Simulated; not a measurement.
## W started on an In site in bixbyite In2O3, 80 atoms, charge +3 (first site at 0.534, 0.500, 0.250 in fractions of the cell)

All numbers come from an electronic-structure code (PAW, plane waves, no spin–orbit coupling) at the single k point (¼, ¼, ¼) without its symmetry partners. The atoms were relaxed with PBEsol in a fixed cell; other functionals are single points on those atoms unless said otherwise. The valence top and gap of the host come from its small cell on a dense mesh, with the band extrema sought between the mesh points, lined up by the mean potential, PBEsol gap 1.04 eV, HSE06 gap 2.59 eV. The charge correction uses an assumed dielectric constant of 9.

Cell: a = 10.161 Å, b = 10.161 Å, c = 10.161 Å, α = 90.00°, β = 90.00°, γ = 90.00°.

Nearest atoms after relaxation, from the placed atom (for vacancies from the middle of the vacant sites): O at 1.87 Å, O at 1.87 Å, O at 1.88 Å, O at 1.88 Å, O at 2.12 Å, O at 2.12 Å, In at 3.43 Å, In at 3.43 Å.

Chemical potentials μ are those of reference phases of the elements at zero temperature by the same functional (the usual solids, diamond for C, grey Sn, and the molecules H2, N2, O2, F2, Cl2, Br2 and S8).

```
functional  E(defect) − E(host) − Σ nμ + q·E_VBM (eV)  monopole (eV)  alignment (eV)  formation energy at E_F = VBM (eV)  moment (μB)             wall time, shared host
    PBEsol                                      -6.76           2.01           -0.32                               -5.07  0 (no spin)  11 s on NVIDIA GB300 (relaxation)
     HSE06                                      -9.44           2.01           -0.25                               -7.68  0 (no spin)               40 s on NVIDIA GB300
```

Task: How does the monopole term follow by hand for this cubic cell?

Result: q²·α·e²/(4πε₀)/(2εL) with the Madelung constant α = 2.837 and e²/4πε₀ = 14.40 eV·Å: 9 × 2.837 × 14.40 / (2 × 9 × 10.161) = 2.01 eV.

HSE06 one-electron levels near the gap (the ten most localised at most), from the host's valence top, not corrected for the charge's images:

```
level (eV)  spin  filling  atoms sharing it  element of the atom with most weight
     -0.07  both     2.00              37.1                                spread
     -0.05  both     2.00              36.5                                spread
      0.00  both     2.00              39.0                                spread
      0.02  both     2.00              37.0                                spread
      0.04  both     2.00              31.1                                spread
      0.08  both     2.00              38.9                                spread
      0.10  both     2.00              30.4                                spread
      0.14  both     2.00              26.9                                spread
      0.16  both     2.00              35.5                                spread
      0.18  both     2.00              24.5                                spread
```

All elements are taken at their own reference at once; growth conditions shift these energies, within the limits that competing phases set.

The runs had no spin; a d shell or close levels can favour a state with a moment.

One k point and a cell of this size can leave errors of several tenths of an eV in such numbers.

Replacing In³⁺ with W in the +3 charge state formally gives W⁶⁺ with an empty 5d shell. The four short W–O distances of 1.87 to 1.88 Å fit this small, highly charged ion, which draws oxygen closer than In³⁺ does. The two contacts at 2.12 Å are distinctly weaker. This uneven pattern probably reflects both the low symmetry of the host site and the tendency of a d⁰ ion to move off-centre through mixing of O 2p with empty W 5d states.

The strongly negative formation energies at the valence top express the gain from giving three electrons to a low-lying Fermi level. That gain shrinks three times as fast as the Fermi level rises, and in HSE06 it is essentially used up at the conduction edge. The lower HSE06 value probably stems largely from a deeper valence top, counted three times. The listed levels are spread out and resemble host valence states, so they give no firm evidence of a W-centred gap level. Shallow donor behaviour would need the less positive charge states for comparison.
